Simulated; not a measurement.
Which arrangement of a defect in zincblende BAs is lowest?

Calculated with an electronic-structure code (density functional theory, PAW, plane waves); no spin–orbit coupling unless a column names it. Supercell B32As32Li, charge +1, a = 9.536 Å, b = 9.536 Å, c = 9.536 Å, α = 90.00°, β = 90.00°, γ = 90.00°, the single k point (¼, ¼, ¼) without its symmetry partners. All starts hold the same atoms, so total energies compare directly. Each was relaxed with PBEsol in a fixed cell; other functionals are single points on PBEsol atoms.

Starts (places in fractions of the cell):
- start 1: Li started midway between two neighbours at (0.562, 0.562, 0.562)
- start 2: Li started at a second open point at (0.375, 0.375, 0.375)

Question: Which start is likely to end lowest, and by about how much?

Answer: All starts ended in one structure, by their energies and neighbours.

```tsv
start	PBEsol energy above the lowest (eV)	r²SCAN energy above the lowest (eV)	moment (μB; PBEsol, r²SCAN)	nearest atoms at the end (Å)
start 1	0.00	0.00	0 (no spin)	B 2.10, B 2.10, B 2.10, B 2.12
start 2	0.00	0.00	0 (no spin)	B 2.10, B 2.10, B 2.10, B 2.12
```

In start 1 an atom moved over 1.2 Å, so the end is another structure than the start's name says.

Nearest atoms count from the first placed atom, else from the first vacant site. Each end is a point of small forces, not tested as a minimum, and a lower structure may exist that no start reached.

Wall time of the runs with 65 atoms in the input: r2SCAN single point (2 runs), 35 to 51 s each; PBEsol relaxation (2 runs), 59 s to 2.4 min each. They ran on 8 threads of AMD EPYC 7B13 or Arm Neoverse V2. Launch command: `dft run in.yaml --threads 8 --pin off --max-ram 15200MiB --runs-dir r --events-out ev --progress --plain`. Each time covers all that its run computed. The hosts were shared, so the times are rough. The program was a development build.
